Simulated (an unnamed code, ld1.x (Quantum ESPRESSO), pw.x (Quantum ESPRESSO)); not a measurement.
**Li: does the ultrasoft potential hold in the solid?**

```
Element                 : Li (Z = 3)
Generator               : ld1.x (Quantum ESPRESSO) 7.5
Type                    : ultrasoft
Functional              : PBEsol
Relativity              : scalar-relativistic
Frozen core             : none
Valence charge          : 3
Reference configuration : 1s2 2s1 2p0
Partial waves           : 1s (bound): rcut 1.32, rcutus 1.48 bohr; 2s (bound): rcut 1.32, rcutus 1.48 bohr; 2p (bound, empty): rcut 3.34, rcutus 4.66 bohr; 2p channel at 1.4 Ry: rcut 3.34, rcutus 4.66 bohr
Local potential         : all-electron potential smoothed inside 2.52 bohr (lloc = -1)
Core correction         : none
Augmentation charge     : PSQ, radius 1.32 bohr
```

Atomic tests: cutoffs needed: 35 Ry and 45 Ry (the cutoffs (Ry, on a coarse ladder) from which the occupation-weighted sum of valence levels, in a spherical-Bessel basis at the reference potential, stays within 10 and 1 mRy of its value at 400 Ry); ghost test: no extra level below or beside the all-electron valence levels (s, p, d, f tested) (spherical-Bessel basis up to 400 Ry, 20 bohr box); configuration tests: test run stopped at test 2 of 4 (negative rho).

Crystal test: fcc Li in pw.x 7.5, no spin, 13³ k-points, Fermi–Dirac smearing 0.01 Ry, cutoffs 55/440 Ry. The lattice is a test structure that the element need not adopt, and mesh and smearing are coarse.

pw.x input:

```
&control
  calculation='scf', prefix='x', pseudo_dir='./', outdir='./tmp', tstress=.true., disk_io='none'
/
&system
  ibrav=0, nat=1, ntyp=1, ecutwfc=55, ecutrho=440, nbnd=8,
  occupations='smearing', smearing='fd', degauss=0.01
/
&electrons
  conv_thr=1e-09, mixing_beta=0.4, electron_maxstep=70
/
ATOMIC_SPECIES
Li 1.0 Li.UPF
CELL_PARAMETERS angstrom
  0.00000000 2.16607742 2.16607742
  2.16607742 0.00000000 2.16607742
  2.16607742 2.16607742 0.00000000
ATOMIC_POSITIONS crystal
Li 0.0000 0.0000 0.0000
K_POINTS automatic
13 13 13 0 0 0
```

```bash
pw.x < Li.scf.in > Li.scf.out
```

**Question.** How does the run end?

**Answer.** It converges; the pressure is -0.12 GPa against -0.05 GPa from all-electron LAPW. The largest radius (4.66 bohr) exceeds half the bond length (2.89 bohr), so the spheres overlap, which is one possible source of error among others. This is a poor potential for the solid. Atomic configuration tests: test run stopped at test 2 of 4 (negative rho). The log shows:

```
     number of electrons       =         3.00
     number of Kohn-Sham states=            8
     kinetic-energy cutoff     =      55.0000  Ry
     charge density cutoff     =     440.0000  Ry
     scf convergence threshold =      1.0E-09
     Exchange-correlation= PBESOL
     number of k points=    84  Fermi-Dirac smearing, width (Ry)=  0.0100
     iteration #  1     ecut=    55.00 Ry     beta= 0.40
     total energy              =     -14.11934361 Ry
     estimated scf accuracy    <       0.00046767 Ry
     iteration #  2     ecut=    55.00 Ry     beta= 0.40
     total energy              =     -14.11928769 Ry
     estimated scf accuracy    <       0.00015492 Ry
     iteration #  3     ecut=    55.00 Ry     beta= 0.40
     total energy              =     -14.11929637 Ry
     estimated scf accuracy    <       0.00000086 Ry
     iteration #  4     ecut=    55.00 Ry     beta= 0.40
     total energy              =     -14.11929722 Ry
     estimated scf accuracy    <          5.1E-09 Ry
     iteration #  5     ecut=    55.00 Ry     beta= 0.40
     total energy              =     -14.11929726 Ry
     estimated scf accuracy    <          2.2E-09 Ry
     iteration #  6     ecut=    55.00 Ry     beta= 0.40
     total energy              =     -14.11929724 Ry
     estimated scf accuracy    <       0.00000004 Ry
     iteration #  7     ecut=    55.00 Ry     beta= 0.40
     the Fermi energy is     0.9140 ev
!    total energy              =     -14.11929724 Ry
     estimated scf accuracy    <          7.2E-11 Ry
     smearing contrib. (-TS)   =      -0.00222005 Ry
     The total energy is F=E-TS. E is the sum of the following terms:
     one-electron contribution =      -9.28775369 Ry
     hartree contribution      =       3.35220346 Ry
     xc contribution           =      -3.14111601 Ry
     ewald contribution        =      -5.04041096 Ry
     convergence has been achieved in   7 iterations
          total   stress  (Ry/bohr**3)                   (kbar)     P=       -1.16
     Message from routine punch:
     Nothing written, as per user request (disk_io='none')
```

One of the runs behind this took 0.73 s on one thread of Arm Neoverse V1. The machine was shared, so the time is rough.
